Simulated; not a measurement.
A trial cell of CrCl6, before relaxation:

```cif
data_structure
_symmetry_space_group_name_H-M 'Im-3m'
_symmetry_Int_Tables_number 229
_cell_length_a 7.8880
_cell_length_b 7.8880
_cell_length_c 7.8880
_cell_angle_alpha 90.000
_cell_angle_beta 90.000
_cell_angle_gamma 90.000
_cell_volume 490.79
loop_
_atom_site_label
_atom_site_type_symbol
_atom_site_symmetry_multiplicity
_atom_site_Wyckoff_symbol
_atom_site_fract_x
_atom_site_fract_y
_atom_site_fract_z
_atom_site_occupancy
Cr1 Cr 2 a 0.00000 0.00000 0.00000 1
Cl1 Cl 12 e 0.29155 0.00000 0.00000 1
```

Level of theory: DFT PBE, scalar-relativistic, plane waves, PAW. Cutoff 420 eV, Gaussian smearing, Γ-centred meshes. Cell and atoms relax first on a coarse mesh and then on a converged one. In between, the cell is made exact in the group found at 0.06 Å. The steps can't lower the symmetry of their start. Collinear spin, starting moments Cr 3.0 μB; they died out on the coarse mesh, so the last step has no spin.

A guess keeps its type if space group and coordination stay and the shape of the cell changes little (axis ratios within about 15 %, angles within 6°); the volume may change.

Task: Does it keep its structure type, or change into something else?

Result: It keeps its type. The symmetry stays Im-3m (No. 229). The volume per atom grows by 0.8 %, from 35.1 to 35.3 Å³. The shortest distance goes from 2.30 Å (Cr–Cl) to 2.23 Å (Cr–Cl). Counting neighbours within 15 % of an atom's shortest distance, the start has Cl 1, Cr 6 and the end Cl 1, Cr 6.

The last run used a 6×6×6 mesh for its 7-atom cell and Gaussian smearing of 0.01 eV. Weakly bound directions are ill-defined at this level, which has no dispersion term. No Hubbard U is applied to the 3d shell of Cr. Trial moments died out on the coarse mesh, so the last step has no spin; another magnetic start might hold. Symmetry constrained the relaxation, so the result can be a saddle point.

Wall-clock times with 7 atoms in the input, where recorded: PBE single point, 38 s; PBE cell relaxation (2 runs), 37 s to 2.1 min each. They ran on one thread of AMD EPYC (Zen 3). Launch command: `dft run input.yaml --threads 1 --pin off --max-ram 2560MiB --backend cpu --events-out ev --progress --plain --runs-dir out`. The times give a sense of scale, and aren't a controlled comparison. The hosts were shared, and the program was a development build.
